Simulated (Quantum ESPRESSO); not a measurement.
# 2H-MoTe2, 1 layer, rectangular cell, stepped through strain along the second axis, part 3 of 7

Aim: how the results for 2H-MoTe2, 1 layer, rectangular cell change with strain along the second axis.

Quantum ESPRESSO 7.5; plane-wave DFT, PBE, GBRV ultrasoft pseudopotentials.

So far. Step 2 (Variable-cell relaxation of the reference):  The last row is no step: it is a fresh SCF in the final cell with a new plane-wave basis, -0 meV from the row before. Step 3 (Relaxation with pw.x, -4 %): The relaxation lowers the energy by 5 meV an atom.

## 4. Self-consistent run, -4 %

The self-consistent run of this member.

The input, m0.scf.in:

```
&control
  prefix = 'm0.scf'
  outdir = './out'
  pseudo_dir = './pseudo'
  calculation = 'scf'
  tprnfor = .true.
/
&system
  ibrav = 0
  nat = 6
  ntyp = 2
  ecutwfc = 40
  ecutrho = 200
  occupations = 'smearing'
  smearing = 'fd'
  degauss = 0.002
  nbnd = 30
/
&electrons
  conv_thr = 1e-09
  mixing_beta = 0.4
  electron_maxstep = 120
  mixing_mode = 'plain'
/
ATOMIC_SPECIES
  Te  127.6000  te_pbe_v1.uspp.F.UPF
  Mo  95.9500  mo_pbe_v1.uspp.F.UPF
CELL_PARAMETERS angstrom
  3.56643587700000 0.00000000000000 0.00000000000000
  0.00000000000000 5.93034234816000 0.00000000000000
  0.00000000000000 0.00000000000000 18.77410263100000
ATOMIC_POSITIONS crystal
  Te  0.999999999900 0.334541032100 0.402032807100
  Te  0.500000000000 0.834540984000 0.402032812900
  Mo  0.000000000000 -0.002415277300 0.500000000000
  Mo  0.500000000000 0.497584578300 0.500000000000
  Te  0.999999999900 0.334541032100 0.597967192900
  Te  0.500000000000 0.834540984000 0.597967187100
K_POINTS automatic
  8 6 1 0 0 0
```

Started as:

```
OMP_NUM_THREADS=1 mpirun -n 4 pw.x -nk 2 -in m0.scf.in > m0.scf.out
```

What it wrote:

```text
[banner, memory and clock lines left out]
Program PWSCF v.7.5 starts
[citation notice left out]

[...]
Message from routine setup:
[...]
bravais-lattice index     =            0
     lattice parameter (alat)  =       6.7396  a.u.
     unit-cell volume          =    2679.6000 (a.u.)^3
     number of atoms/cell      =            6
     number of atomic types    =            2
     number of electrons       =        52.00
     number of Kohn-Sham states=           30
     kinetic-energy cutoff     =      40.0000  Ry
     charge density cutoff     =     200.0000  Ry
     scf convergence threshold =      1.0E-09
     mixing beta               =       0.4000
     number of iterations used =            8  plain     mixing
     Exchange-correlation= SLA  PW   PBE  PBE
                           (   1   4   3   4   0   0   0)

[...]
PseudoPot. # 1 for Te read from file:
     ./pseudo/te_pbe_v1.uspp.F.UPF
     Pseudo is Ultrasoft + core correction, Zval =  6.0
     Generated by new atomic code, or converted to UPF format
     Using radial grid of  891 points,  5 beta functions with:
                l(1) =   0
                l(2) =   0
                l(3) =   1
                l(4) =   1
                l(5) =   2
     Q(r) pseudized with  6 coefficients,  rinner =    1.800   1.800   1.800
                                                       1.800   1.800

     PseudoPot. # 2 for Mo read from file:
     ./pseudo/mo_pbe_v1.uspp.F.UPF
     Pseudo is Ultrasoft + core correction, Zval = 14.0
     Generated by new atomic code, or converted to UPF format
     Using radial grid of  889 points,  6 beta functions with:
                l(1) =   0
                l(2) =   0
                l(3) =   1
                l(4) =   1
                l(5) =   2
                l(6) =   2
     Q(r) pseudized with  6 coefficients,  rinner =    1.000   1.000   1.000
                                                       1.000   1.000

     atomic species   valence    mass     pseudopotential
     Te                6.00   127.60000     Te( 1.00)
     Mo               14.00    95.95000     Mo( 1.00)

      4 Sym. Ops. (no inversion) found

[...]
number of k points=    20  Fermi-Dirac smearing, width (Ry)=  0.0020
[...]
Dense  grid:   127955 G-vectors     FFT dimensions: (  32,  54, 160)

     Smooth grid:    91749 G-vectors     FFT dimensions: (  27,  45, 144)

     Initial potential from superposition of free atoms

     starting charge      51.9970, renormalised to      52.0000

     negative rho (up, down):  4.526E-03 0.000E+00
     Starting wfcs are   42 randomized atomic wfcs

     per-process dynamical memory:    77.7 Mb

     Self-consistent Calculation

     iteration #  1     ecut=    40.00 Ry     beta= 0.40
     Davidson diagonalization with overlap
     ethr =  1.00E-02,  avg # of iterations =  2.0

     negative rho (up, down):  4.687E-03 0.000E+00

     total energy              =    -384.14855013 Ry
     estimated scf accuracy    <       1.30763699 Ry

     iteration #  2     ecut=    40.00 Ry     beta= 0.40
[...]
negative rho (up, down):  4.294E-03 0.000E+00

[...]
total energy              =    -384.25758003 Ry
     estimated scf accuracy    <       5.61648552 Ry

     iteration #  3     ecut=    40.00 Ry     beta= 0.40
[...]
negative rho (up, down):  4.305E-03 0.000E+00

[...]
total energy              =    -384.76027052 Ry
     estimated scf accuracy    <       0.09573840 Ry

     iteration #  4     ecut=    40.00 Ry     beta= 0.40
[...]
negative rho (up, down):  4.569E-03 0.000E+00

[...]
total energy              =    -384.77402885 Ry
     estimated scf accuracy    <       0.03515802 Ry

     iteration #  5     ecut=    40.00 Ry     beta= 0.40
[...]
negative rho (up, down):  4.628E-03 0.000E+00

[...]
total energy              =    -384.77497457 Ry
     estimated scf accuracy    <       0.12555144 Ry

     iteration #  6     ecut=    40.00 Ry     beta= 0.40
[...]
negative rho (up, down):  4.645E-03 0.000E+00

[...]
total energy              =    -384.76580282 Ry
     estimated scf accuracy    <       0.08075442 Ry

[...]
iteration # 17     ecut=    40.00 Ry     beta= 0.40
[...]
negative rho (up, down):  4.541E-03 0.000E+00

[...]
total energy              =    -384.76949207 Ry
     estimated scf accuracy    <       0.00000020 Ry

     iteration # 18     ecut=    40.00 Ry     beta= 0.40
[...]
negative rho (up, down):  4.541E-03 0.000E+00

[...]
total energy              =    -384.76949205 Ry
     estimated scf accuracy    <       0.00000016 Ry

     iteration # 19     ecut=    40.00 Ry     beta= 0.40
[...]
negative rho (up, down):  4.541E-03 0.000E+00

[...]
total energy              =    -384.76949205 Ry
     estimated scf accuracy    <       0.00000002 Ry

     iteration # 20     ecut=    40.00 Ry     beta= 0.40
[...]
negative rho (up, down):  4.541E-03 0.000E+00

[...]
End of self-consistent calculation

          k = 0.0000 0.0000 0.0000 ( 11445 PWs)   bands (ev):

   -59.9237 -59.9117 -34.1012 -34.0699 -34.0554 -34.0012 -33.9621 -33.9081
   -11.9572 -11.0881  -9.7167  -9.4740  -4.7148  -4.3004  -3.9715  -2.5437
    -1.7072  -1.2051  -0.9041  -0.9018  -0.5526  -0.0955   0.1082   0.1510
     0.1526   0.2891   2.3510   2.5887   3.8556   3.9266

          k = 0.0000 0.1002 0.0000 ( 11439 PWs)   bands (ev):

   -59.9229 -59.9125 -34.0991 -34.0720 -34.0457 -33.9986 -33.9648 -33.9181
   -11.8522 -11.0104  -9.9544  -9.6348  -4.3772  -4.1853  -3.6756  -2.5690
    -1.6255  -1.3143  -0.8764  -0.8205  -0.8008  -0.2465  -0.0327   0.1659
     0.1672   0.2346   2.3535   2.4205   3.6301   3.7627

[...]
the Fermi energy is     1.3689 ev

!    total energy              =    -384.76949206 Ry
     estimated scf accuracy    <          7.3E-10 Ry
     smearing contrib. (-TS)   =      -0.00000000 Ry
     internal energy E=F+TS    =    -384.76949206 Ry

     The total energy is F=E-TS. E is the sum of the following terms:
     one-electron contribution =   -1578.23412094 Ry
     hartree contribution      =     792.71087598 Ry
     xc contribution           =     -96.65364326 Ry
     ewald contribution        =     497.40739617 Ry

     convergence has been achieved in  20 iterations

     negative rho (up, down):  4.541E-03 0.000E+00

     Forces acting on atoms (cartesian axes, Ry/au):

     atom    1 type  1   force =     0.00000000   -0.00010582    0.00005445
     atom    2 type  1   force =     0.00000000   -0.00010581    0.00005444
     atom    3 type  2   force =     0.00000000    0.00021124    0.00000000
     atom    4 type  2   force =     0.00000000    0.00021202    0.00000000
     atom    5 type  1   force =     0.00000000   -0.00010582   -0.00005445
     atom    6 type  1   force =     0.00000000   -0.00010581   -0.00005444

     Total force =     0.000382     Total SCF correction =     0.000066
     SCF correction compared to forces is large: reduce conv_thr to get better values

[...]
```

It took 58 s on 4 MPI ranks of Arm Neoverse V2, shared host; peak memory 0.83 GiB; 3.8 min of CPU time.

Read from the output:

```
free energy                          : -5235.0556 eV
Fermi energy                         : 1.369 eV
valence top, on the run's zero       : 0.8094 eV
conduction bottom, on the run's zero : 1.974 eV
gap by band count                    : 1.165 eV
```

## 5. Potential by pp.x, -4 %

plot_num = 11 writes the bare and Hartree potential, from which vacuum levels or, in a crystal, the mean potential are read.

The input, m0.pot.in:

```
&inputpp
  prefix = 'm0.scf'
  outdir = './out'
  filplot = 'm0.pot.dat'
  plot_num = 11
/
```

Started as:

```
OMP_NUM_THREADS=1 mpirun -n 4 pp.x -in m0.pot.in > m0.pot.out
```

What it wrote:

```text
[banner, memory and clock lines left out]
Program POST-PROC v.7.5 starts

          URL

     ./out/m0.scf.save/

     IMPORTANT: XC functional enforced from input :
     Exchange-correlation= PBE
                           (   1   4   3   4   0   0   0)
     Any further DFT definition will be discarded
     Please, verify this is what you really want

     negative rho (up, down):  4.541E-03 0.000E+00

     Calling punch_plot, plot_num =  11
     Writing data to file  m0.pot.dat
     Message from routine chdens:
     namelist plot not found or invalid, exiting
```

Run time: 1 s. Hardware: 4 MPI ranks; peak memory 0.13 GiB.

Read from the output:

```
slope of the potential above                                          : 2.22e-4 eV/Å
upper vacuum line continued to the top atoms, over the valence top    : 4.753 eV
slope of the potential below                                          : -1.51e-4 eV/Å
lower vacuum line continued to the bottom atoms, over the valence top : 4.753 eV
vacuum level at the upper face over the valence top of the mesh       : 4.754 eV
vacuum level at the lower face over the valence top of the mesh       : 4.754 eV
```

Electrostatic potential energy of an electron; zero at the highest filled level of the SCF mesh. Table of potential energy, planar mean by z:

z (Å), potential energy, planar mean (eV) and a bar from the least value:
```
        0        4.8 #################
        1        4.8 #################
        2        4.8 #################
        3        4.8 #################
        4        4.7 #################
        5        4.7 #################
        6        3.8 ################
        7        8.8 #####################
        8       11.6 #######################
        9      -14.1 
       10       -7.6 ######
       11       19.1 ##############################
       12        2.2 ###############
       13        4.3 #################
       14        4.7 #################
       15        4.8 #################
       16        4.8 #################
       17        4.8 #################
       18        4.8 #################
```

[end of part 3 of 7]

[Logs are printed without paths, hosts, clocks, repeated set-up lines and the standing remarks that a program may print on its own settings, such as how far it seeks lower states.]

[Hosts, paths, dates, database ids (printed as entryN), source tags and the programs' standing remarks are cut or masked in the printed files.]

[Maps of the electrostatic potential energy from the unnamed code leave out the sawtooth potential of an applied field or a dipole correction, so their vacuum need not be flat; planar profiles and work functions include it.]
